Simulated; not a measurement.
Charge transition levels of O started on a N site in wurtzite AlN

Supercell of 96 atoms (a = 9.341 Å, b = 10.787 Å, c = 9.967 Å, α = 90.00°, β = 90.00°, γ = 90.00°), the single k point (¼, ¼, ¼) without its symmetry partners, the program with PAW and plane waves, without spin–orbit coupling. Each charge state was relaxed with PBEsol; other functionals are single points on PBEsol atoms; where several starts ran, each row takes the lowest. The valence top and gap of the host come from its small cell on a dense mesh, with the band extrema sought between the mesh points, lined up by the mean potential. Energies hold the monopole and alignment terms (assumed dielectric constant 8.5) and put the Fermi level at the host's valence top.

PBEsol (host gap 4.09 eV):

```
charge  energy less that of q = +1 (eV)  moment (μB)  nearest atoms to the placed atom or the middle of the vacant sites (Å)
    +1                            0.000  0 (no spin)                                      Al 1.96, Al 1.96, Al 1.96, Al 1.98
    0*                            4.301          1.0                                      Al 1.93, Al 1.95, Al 1.95, Al 1.96
    −1                            8.503  0 (no spin)                                      Al 1.77, Al 1.97, Al 2.02, Al 2.06
```

Task: Where do the PBEsol transition levels lie? A level (q/q′) is [E(q′) − E(q)]/(q − q′).

Result: Among the charges computed, from the valence top: (+1/−1) at 4.25 eV, above the gap.

Task: With a host gap of 5.54 eV, estimate where HSE06 puts the levels of the charges +1, 0, −1.

Result: Among the charges computed, from the valence top: (+1/−1) at 5.30 eV. The state 0 is never the lowest among those computed.

HSE06 (host gap 5.54 eV):

```csv
charge,energy less that of q = +1 (eV),moment (μB),nearest atoms to the placed atom or the middle of the vacant sites (Å)
+1,0.000,0 (no spin),"Al 1.96, Al 1.96, Al 1.96, Al 1.98"
0,5.541,1.0,"Al 1.93, Al 1.95, Al 1.95, Al 1.96"
−1,10.606,0 (no spin),"Al 1.77, Al 1.97, Al 2.02, Al 2.06"
```

Task: By HSE06 the formation energies against the elements at the valence top are -4.87 eV (q = +1), 0.67 eV (q = 0), 5.74 eV (q = −1). Which of these states is stable with the Fermi level 2.77 eV above the valence top?

Result: E(q) + q·E_F gives -2.10 eV (q = +1), 0.67 eV (q = 0), 2.97 eV (q = −1), so q = +1 (charges beyond the list could lie lower).

* the charge sits partly or wholly in a band of the host, so this cell can't place a level with this state, and a match or miss with it says little.

A level within a few tenths of an eV of an edge may be shallow, or near the edge only because that functional's gap is too small. A cell of this size at one k point can't place a shallow carrier.

Semilocal functionals tend to spread a hole or an electron that a hybrid traps, and a hybrid on PBEsol atoms lacks the distortion that traps it.

By PBEsol the host's top filled band at this k point lies 0.20 eV below the valence top and its lowest empty band 0.77 eV above the conduction edge. A charge in those bands shifts the levels by as much, and the point-charge term doesn't apply to it.

A level outside the gap means that one of its two charge states isn't stable for a Fermi level in the gap, in this cell.

Oxygen on the nitrogen site behaves as a donor: it brings one more valence electron than nitrogen, and giving that electron up leaves a filled-shell oxide ion. This explains why the positive state is the lowest of those computed over most of the gap, including at 2.77 eV in HSE06. In the negative state one Al–O contact shortens to 1.77 Å while others stretch to 2.02 and 2.06 Å. This suggests an off-centre, DX-like relaxation, in which the added electron pair probably settles in Al-derived orbitals beside the weakened contacts. Such self-compensation is well known for oxygen in AlN, and the HSE06 ordering, with the neutral state never lowest, is compatible with it. The (+1/−1) level lies too close to the conduction edge, however, to establish either a deep DX level or shallow donor behaviour. The negative formation energy of the positive state at mid-gap reflects strong Al–O bonding, but is no measure of solubility, since elemental references ignore the limit set by competing aluminium oxide.

Wall times, where recorded: PBEsol single point (3 runs), 0.7 to 31 s each on 7 to 8 threads, plus one NVIDIA GB300 GPU for one of the runs; PBEsol relaxation (3 runs, 96 atoms), 5.2 to 10 s each on one NVIDIA GB300 GPU, with 8 threads; HSE06 single point (7 runs), 3.9 s to 5.6 min each on 7 to 8 threads, plus one NVIDIA GB300 GPU for 5 of the runs. They ran on 7 to 8 threads of Arm Neoverse V2 (where recorded), plus one NVIDIA GB300 GPU for 9 of the runs. Each time covers all that its run computed. Some machines were shared, and the program was a development build.
